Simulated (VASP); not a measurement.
# Mn (Fd-3m) in VASP: notebook, part 2 of 3

VASP 6.6.1. Earlier steps stand in the parts before.

### Step 3. Single point, PBEsol

The input, INCAR:

```
ALGO = Fast
EDIFF = 1E-7
ENCUT = 520
GGA = PS
ISIF = 2
ISMEAR = -1
LASPH = True
LCHARG = True
LELF = True
LREAL = False
LVHAR = True
LWAVE = False
NBANDS = 20
NELM = 100
PREC = Accurate
SIGMA = 0.1
```

The input, KPOINTS:

```
k-points
0
Gamma
  11 11 11
```

The input, POSCAR:

```
Mn
1.0
    0.0000000000      2.4417303927      2.4417303927
    2.4417303927      0.0000000000      2.4417303927
    2.4417303927      2.4417303927      0.0000000000
Mn
2
Direct
    0.1250000000      0.1250000000      0.1250000000
    0.8750000000      0.8750000000      0.8750000000
```

Potentials or basis: VASP PAW PBE potentials, release 64 (Mn_pv).

Launch:

```
cat potpaw_PBE.64/Mn_pv/POTCAR > POTCAR
mpirun -np 1 vasp_std > vasp.out
```

OUTCAR:

```text
EDIFF = 1E-7
   ENCUT = 520
   GGA = PS
   ISIF = 2
   ISMEAR = -1
   LASPH = True
   LREAL = False
   NELM = 100
   PREC = Accurate

 ion  position               nearest neighbor table
   1  0.125  0.125  0.125-   2 2.11   2 2.11   2 2.11   2 2.11
   2  0.875  0.875  0.875-   1 2.11   1 2.11   1 2.11   1 2.11

  LATTYP: Found a face centered cubic cell.
 ALAT       =     4.8834607854

  Lattice vectors:

 A1 = (   0.0000000000,   2.4417303927,   2.4417303927)
 A2 = (   2.4417303927,   0.0000000000,   2.4417303927)
 A3 = (   2.4417303927,   2.4417303927,   0.0000000000)

Analysis of symmetry for initial positions (statically):
=====================================================================
 Subroutine PRICEL returns:
 Original cell was already a primitive cell.

 Routine SETGRP: Setting up the symmetry group for a
 face centered cubic supercell.

 Subroutine GETGRP returns: Found 48 space group operations
 (whereof 12 operations were pure point group operations)
 out of a pool of 48 trial point group operations.
[... 154 lines left out ...]
   NGX = 13   NGY = 13   NGZ = 13

 number of electron      26.0000004 magnetization

 Free energy of the ion-electron system (eV)
  ---------------------------------------------------
  ext. energy  EPLUGINS =         0.00000000
  ---------------------------------------------------
  free energy    TOTEN  =       -16.49186151 eV

  energy without entropy =      -16.42738108  energy(sigma->0) =      -16.45962130

 E-fermi :   6.3381     XC(G=0): -12.0864

 val. band max:        6.3318272092   @ k =  -0.2727   0.2727   0.0000
 cond. band min:       6.3663555231   @ k =  -0.4545   0.4545   0.0000
 fundamental gap:      0.0345283138
 Fermi energy:         6.3381470107

 k-point     1 :       0.0000    0.0000    0.0000
  band No.  band energies     occupation
      1     -41.4588      2.00000
      2     -41.4588      2.00000
      3     -41.4588      2.00000
      4     -40.6539      2.00000
      5     -40.6539      2.00000
      6     -40.6539      2.00000
[... 541 lines left out ...]
     19      14.6697      0.00000
     20      19.7163      0.00000

 [... further k-points ...]
[... 5 lines left out ...]
  --------------------------------------------------------------------------------------
  -------------------------------------------------------------------------------------
  Total        0.1053682      0.1053682      0.1053682     -0.0000000     -0.0000000      0.0000000
  in kB        5.7982529      5.7982529      5.7982529     -0.0000000     -0.0000000      0.0000000
  external PRESSURE =       5.7982529 kB  Pullay stress =       0.0000000 kB

 VOLUME and BASIS-vectors are now :
 -----------------------------------------------------------------------------
  energy-cutoff  :      520.00
  volume of cell :       29.12
      direct lattice vectors                 reciprocal lattice vectors
     0.000000000  2.441730393  2.441730393    -0.204772813  0.204772813  0.204772813
     2.441730393  0.000000000  2.441730393     0.204772813 -0.204772813  0.204772813
     2.441730393  2.441730393  0.000000000     0.204772813  0.204772813 -0.204772813

 POSITION                                       TOTAL-FORCE (eV/Angst)
 -----------------------------------------------------------------------------------
      0.61043      0.61043      0.61043        -0.000000     -0.000000     -0.000000
      4.27303      4.27303      4.27303         0.000000      0.000000      0.000000
 -----------------------------------------------------------------------------------
    total drift:                                0.000000     -0.000000     -0.000000

  FREE ENERGIE OF THE ION-ELECTRON SYSTEM (eV)
  ---------------------------------------------------
  free  energy   TOTEN  =       -16.4918615132 eV

  energy  without entropy=      -16.4273810789  energy(sigma->0) =      -16.45962130
```

OSZICAR:

```text
N       E                     dE             d eps       ncg     rms          rms(c)
DAV:   1     0.261455048234E+03    0.26146E+03   -0.16126E+04  2240   0.172E+03
DAV:   2    -0.796585372226E+01   -0.26942E+03   -0.26160E+03  2252   0.452E+02
DAV:   3    -0.180403522832E+02   -0.10074E+02   -0.99671E+01  2360   0.106E+02
DAV:   4    -0.181651809246E+02   -0.12483E+00   -0.12482E+00  2372   0.115E+01
DAV:   5    -0.181680994575E+02   -0.29185E-02   -0.29185E-02  2380   0.175E+00    0.137E+01
RMM:   6    -0.166249105569E+02    0.15432E+01   -0.90107E+00  2352   0.303E+01    0.264E+00
RMM:   7    -0.165075386218E+02    0.11737E+00   -0.53268E-01  2391   0.785E+00    0.158E+00
RMM:   8    -0.164917841146E+02    0.15755E-01   -0.28158E-02  2376   0.188E+00    0.178E-01
RMM:   9    -0.164918070269E+02   -0.22912E-04   -0.44318E-03  2508   0.872E-01    0.516E-02
RMM:  10    -0.164918675560E+02   -0.60529E-04   -0.73095E-04  2533   0.302E-01    0.323E-02
RMM:  11    -0.164918585699E+02    0.89861E-05   -0.13072E-04  2376   0.137E-01    0.552E-03
RMM:  12    -0.164918607222E+02   -0.21524E-05   -0.19400E-05  2774   0.506E-02    0.138E-03
RMM:  13    -0.164918611856E+02   -0.46339E-06   -0.19295E-06  2338   0.134E-02    0.232E-03
RMM:  14    -0.164918614850E+02   -0.29942E-06   -0.51112E-07  1993   0.805E-03    0.439E-04
RMM:  15    -0.164918615132E+02   -0.28187E-07   -0.11475E-07  1317   0.347E-03
   1 F= -.16491862E+02 E0= -.16459621E+02  d E =-.644804E-01
```

stdout:

```text
POSCAR found type information on POSCAR Mn
 POSCAR found :  1 types and       2 ions
 scaLAPACK will be used
 -----------------------------------------------------------------------------
|                                                                             |
|                                                                             |
|     You enforced a specific xc type in the INCAR file but a different       |
|     I HOPE YOU KNOW WHAT YOU ARE DOING!                                     |
|                                                                             |
 -----------------------------------------------------------------------------

 LDA part: xc-table for (Slater+PW92), standard interpolation
 POSCAR, INCAR and KPOINTS ok, starting setup
 FFT: planning ... GRIDC
 FFT: planning ... GRID_SOFT
 FFT: planning ... GRID
 WAVECAR not read
 entering main loop
```

It took 27 s on 1 thread of Intel Xeon Platinum 8488C (Sapphire Rapids), shared host; peak memory 0.16 GiB.

What came out:

- Free energy: -16.4919 eV
- Pressure: 0.6 GPa
- Band gap on the k mesh: none (metal or under the smearing width)

Caveat: the PAW data sets were made with another functional, which shifts forces and pressure a little; the run has no spin polarisation.

### Step 4. Relaxation of cell and atoms, PBEsol

This run uses another cell than the first one, of 15.86 Å³/atom, 1.090 times its volume.

The input, INCAR:

```
  ALGO = Normal
  EDIFF = 1E-7
  EDIFFG = -0.01
  ENCUT = 600
  GGA = PS
  IBRION = 2
  ISIF = 3
  ISMEAR = -1
  LASPH = T
  LCHARG = F
  LREAL = F
  LWAVE = F
  NELM = 80
  NSW = 80
  PREC = Accurate
  SIGMA = 0.1
```

KPOINTS is that of step 3.

The input, POSCAR:

```
Mn
1.0
    0.0000000000      2.5125686141      2.5125686141
    2.5125686141      0.0000000000      2.5125686141
    2.5125686141      2.5125686141      0.0000000000
Mn
2
Direct
    0.1250000000      0.1250000000      0.1250000000
    0.8750000000      0.8750000000      0.8750000000
```

Launch:

```
cat potpaw_PBE.64/Mn_pv/POTCAR > POTCAR
mpirun -np 1 vasp_std > vasp.out
```

Run time: 65 s. Hardware: 1 thread of Intel Xeon Platinum 8488C (Sapphire Rapids), shared host; peak memory 0.18 GiB.

It converged, with:

| Item | Value |
| --- | --- |
| Free energy | -16.4946 eV |
| Relaxed volume | 14.59 Å³/atom |
| Relaxed cell | a = 3.456 Å, b = 3.456 Å, c = 3.456 Å, α = 60.00°, β = 60.00°, γ = 60.00° |
| Space group after relaxing (to 0.05 Å) | Fd-3m (No. 227) |
| Energy gained by relaxing | 47.8 meV/atom |
| Ionic steps | 4 |
| Pressure after relaxing | 0.1 GPa |
| Band gap on the k mesh | none (metal or under the smearing width) |

Step by step:
```
step  energy change (eV)  largest force (eV/Å)  pressure (GPa)  volume (Å³)
   1              0.0000                0.0000          -11.26        31.72
   2              0.0137                0.0000           16.24        26.88
   3             -0.0955                0.0000           -0.22        29.24
   4             -0.0955                0.0000            0.06        29.19
```

Final structure:
```yaml
crystal:
  lattice:
    - [0.00000, 2.44376, 2.44376]
    - [2.44376, 0.00000, 2.44376]
    - [2.44376, 2.44376, 0.00000]
  atoms:
    - { symbol: Mn, position: [0.12500, 0.12500, 0.12500] }
    - { symbol: Mn, position: [0.87500, 0.87500, 0.87500] }
```

Levels at points of the mesh, in eV from the Fermi level:
```csv
k point,band 9,band 10,band 11,band 12,band 13,band 14,band 15,band 16,band 17
"(0.00, 0.00, 0.00)",-2.25,-1.77,-1.77,-1.77,0.44,0.44,0.44,2.37,2.37
```

Caveat: the PAW data sets were made with another functional, which shifts forces and pressure a little; the run has no spin polarisation.

(Continued in part 3 of 3.)
